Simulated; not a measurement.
An input:

```yaml
crystal:
  lattice:
    - [3.4163044712, 0.0, 0.0]
    - [-1.7081522356, 2.9586064592, 0.0]
    - [0.0, 0.0, 5.4573541015]
  atoms:
    - { symbol: Gd, position: [0.3333333333, 0.6666666667, 0.25], spin: 7.339 }
    - { symbol: Gd, position: [0.6666666667, 0.3333333333, 0.75], spin: 7.339 }
hamiltonian:
  xc: pbesol
  pseudopotentials:
    kind: paw
    paw:
      Gd: "pseudopotentials/Gd.paw"
basis:
  ecutwfc: 420
  fft_grid_basis: typed
kpoints:
  mp_grid: { grid: [13, 13, 8], shift: [0, 0, 0] }
magnetization:
  spin_polarized: true
scf:
  occupations: { method: fermi_dirac, width: 0.05 }
output:
  stress: true
```

and its output:

```
Warning: the record states the generating functional pbe (its physics header spells it `PBE`), which answers neither for hamiltonian.xc's functional nor for the pbesol family's — results may be inconsistent (PPs are generated against a specific XC)
Engine: dft, x86_64-unknown-linux-gnu
Pseudopotentials: kind: paw
Pseudopotential: Gd, paw, valence charge 18, recommended cutoff 420 eV (normal) 
Functional definition: PBEsol
  exchange = pbesol_x
  correlation = pbesol_c
Crystal: 2 atoms, lattice volume = 55.160 Å³
Basis set: ecut = 420 eV, 1087 PW (Γ)
Bands: 31, of which v1, the nominal top of the filled ones, is band 18 counted from 1 (17 counted from 0)
Symmetry: 24 space group operations
Space group: P63/mmc (ITA 194), of the structure as read, at distance tolerance 3.8e-5 Å
Magnetic group: BNS 194.263 (UNI 1493), of the structure as read, at distance tolerance 3.8e-5 Å
k-points: 105 of 1352
Non-local potential: Gd, projectors of the file, l = 0: 3, l = 1: 2, l = 2: 2, l = 3: 3
PAW form: soft (Blöchl's): semilocal exchange-correlation on the pseudo side does not see the compensation charge
PAW frozen core: Gd, regenerated for the run's functional, and the local potential with it (the file was generated under x = pbe(κ = 0.804, μ = 0.2195149727645171), c = pbe(β = 0.06672455060314922))
PAW one-centre angular grid: Gd, 590 points (default); XC on 64 Gauss nodes
Initial density: superposition of atomic densities (chi_scale 0.1, normalization cell)
Starting moments: Σ|m| = 14.678 μB on 2 of 2 sites
Initial wavefunctions: pseudopotential atomic-orbital guess
Functional: x = pbesol(κ = 0.804, μ = 0.12345679012345678), c = pbesol(β = 0.046)
iter 1 solved again at ethr=1.95e-3 eV; its pass at ethr=3.10e-3 eV (dr2=7.03e-1 eV) is discarded
SCF iter   1: F=—  HF=-18455.291885 eV  |F-HF|=—  |Δ(HF+E_count)|=         —  Δρ=3.58e-2 (↑5.95e-3 ↓3.58e-2)  dr2=7.00e-1  dr2_m=1.66e-1  M=14.497 μB ∫|m|=14.497 μB  β_m=0.30  ethr=1.95e-3  ⟨swp⟩=1.0  Hψ=32365  notcnv=0
Mixer restart at iter 1: flushing history
spin=Collinear: Kerker preconditioning applied to the charge; magnetization (m = ρ↑ − ρ↓) channel mixes plain (no charge-response kernel on spin).
SCF iter   2: F=—  HF=-18455.470619 eV  |F-HF|=—  |Δ(HF+E_count)|=   1.79e-1  Δρ=2.92e-2 (↑6.09e-3 ↓2.92e-2)  dr2=4.04e-1  dr2_m=1.33e-1  M=14.534 μB ∫|m|=14.534 μB  β_m=0.46  ethr=1.94e-3  ⟨swp⟩=2.7  Hψ=10475  notcnv=0  defer=1
SCF iter   3: F=—  HF=-18455.742632 eV  |F-HF|=—  |Δ(HF+E_count)|=   2.72e-1  Δρ=1.58e-2 (↑4.04e-3 ↓1.58e-2)  dr2=2.02e-1  dr2_m=1.97e-2  M=14.681 μB ∫|m|=14.681 μB  β_m=0.52  ethr=1.12e-3  ⟨swp⟩=2.9  Hψ=13264  notcnv=0  defer=36
SCF iter   4: F=—  HF=-18455.814894 eV  |F-HF|=—  |Δ(HF+E_count)|=   7.23e-2  Δρ=3.42e-3 (↑1.74e-3 ↓3.42e-3)  dr2=4.17e-3  dr2_m=1.50e-3  M=14.795 μB ∫|m|=14.795 μB  β_m=0.76  ethr=5.60e-4  ⟨swp⟩=3.0  Hψ=15407  notcnv=0  defer=36
SCF iter   5: F=—  HF=-18455.822523 eV  |F-HF|=—  |Δ(HF+E_count)|=   7.63e-3  Δρ=1.32e-3 (↑9.28e-4 ↓1.32e-3)  dr2=8.88e-4  dr2_m=5.06e-4  M=14.839 μB ∫|m|=14.839 μB  β_m=0.88  ethr=1.16e-5  ⟨swp⟩=2.1  Hψ=13030  notcnv=0  defer=22
SCF iter   6: F=—  HF=-18455.823644 eV  |F-HF|=—  |Δ(HF+E_count)|=   1.12e-3  Δρ=2.64e-4 (↑1.81e-4 ↓2.64e-4)  dr2=3.18e-5  dr2_m=1.35e-5  M=14.881 μB ∫|m|=14.881 μB  β_m=0.92  ethr=2.47e-6  ⟨swp⟩=2.0  Hψ=11869  notcnv=0  defer=36
SCF iter   7: F=—  HF=-18455.823694 eV  |F-HF|=—  |Δ(HF+E_count)|=   5.02e-5  Δρ=1.33e-4 (↑1.20e-4 ↓1.33e-4)  dr2=5.01e-6  dr2_m=6.84e-6  M=14.890 μB ∫|m|=14.890 μB  β_m=0.96  ethr=8.84e-8  ⟨swp⟩=2.0  Hψ=10328  notcnv=0  defer=36
SCF iter   8: F=—  HF=-18455.823739 eV  |F-HF|=—  |Δ(HF+E_count)|=   4.48e-5  Δρ=5.63e-5 (↑3.81e-5 ↓5.63e-5)  dr2=9.96e-7  dr2_m=9.81e-7  M=14.905 μB ∫|m|=14.905 μB  β_m=0.98  ethr=1.39e-8  ⟨swp⟩=2.5  Hψ=10862  notcnv=0  defer=36
SCF iter   9: F=—  HF=-18455.823744 eV  |F-HF|=—  |Δ(HF+E_count)|=   5.60e-6  Δρ=1.45e-5 (↑1.31e-5 ↓1.45e-5)  dr2=5.53e-8  dr2_m=8.81e-8  M=14.909 μB ∫|m|=14.909 μB  β_m=0.99  ethr=2.77e-9  ⟨swp⟩=2.3  Hψ=10468  notcnv=0  defer=36
SCF iter  10: F=—  HF=-18455.823745 eV  |F-HF|=—  |Δ(HF+E_count)|=   4.57e-7  Δρ=6.95e-6 (↑2.41e-6 ↓6.95e-6)  dr2=1.30e-8  dr2_m=9.85e-9  M=14.911 μB ∫|m|=14.911 μB  β_m=0.99  ethr=1.54e-10  ⟨swp⟩=2.9  Hψ=10915  notcnv=0  defer=36
SCF iter  11: F=-18455.823745 eV  HF=-18455.823745 eV  |F-HF|=8.59e-9  |Δ(HF+E_count)|=   5.51e-8  Δρ=4.73e-6 (↑7.20e-7 ↓4.73e-6)  dr2=9.34e-9  dr2_m=3.14e-9  M=14.912 μB ∫|m|=14.912 μB  ethr=3.60e-11  ⟨swp⟩=2.8  Hψ=22281  notcnv=0
SCF 1 converged in 11 iterations: F = -18455.823745 eV  dr2 = 9.34e-9
SCF converged after 11 iterations
Magnetization: 14.9116 μB (25.4558 up, 10.5442 down)
Absolute magnetization: 14.9116 μB (∫|ρ↑−ρ↓|, with the PAW one-centre terms)
Spin contamination: 0.0153 ħ² per cell (⟨S²⟩ above its minimum at these occupations)
Per-site moments (μB) at R_I (Å): [(7.233981895480446, 1.3888487973582115), (7.233981895480445, 1.3888487973582115)]
Free energy (F): -18455.823745 eV
Harris-Foulkes:  -18455.823745 eV  (|F-HF|=8.59e-9)
Internal energy: -18455.792929 eV  (E = F + TS)
E sigma→0 (E₀):  -18455.808337 eV
Entropy (-TS):   -0.030816 eV (-15.408 meV/atom)
Fermi energy:    14.850355 eV
--- Per-component energies (eV) ---
  E_band       = 40.204018
  E_kinetic    = 812.811645
  E_local      = -3834.228076  (includes V_loc(G=0)·N_el)
  E_nonlocal   = 584.839589
  E_hartree    = 1598.090460
  E_xc         = -465.110944
  E_vxc        = -507.366905  (∫ρ·V_xc dr)
  E_paw        = -12694.004490  (= ΣΔE_a)
  E_vpaw       = -212.040703  (= ΣTr[D̂ρ^β])
  E_aug_tail   = 0.000000  (compensation charges beyond the density's cutoff)
  E_ewald      = -4459.513456
  E_core_change = 1.322342  (= ΣΔE_core)
  E_smearing   = -0.030816  (= −TS)
  E_closure    = 0.000000  (closes the sum)
  Σ components = -18455.823745   (vs F -18455.823745, Δ=0.00e0)
--- Stress (GPa, compression-positive) ---
        5.373782      -0.000000      -0.000000
        0.000000       5.373782       0.000000
       -0.000000       0.000000       5.566588
  P = ⅓ Tr σ = 5.4381 GPa (54.381 kbar)
```

Open f shells have many self-consistent states, so the state found may not be the lowest.

The PBEsol equation of state behind this (2 atoms in its input) took 3 s of wall time on 4 threads (processor not recorded). The program was a development build.
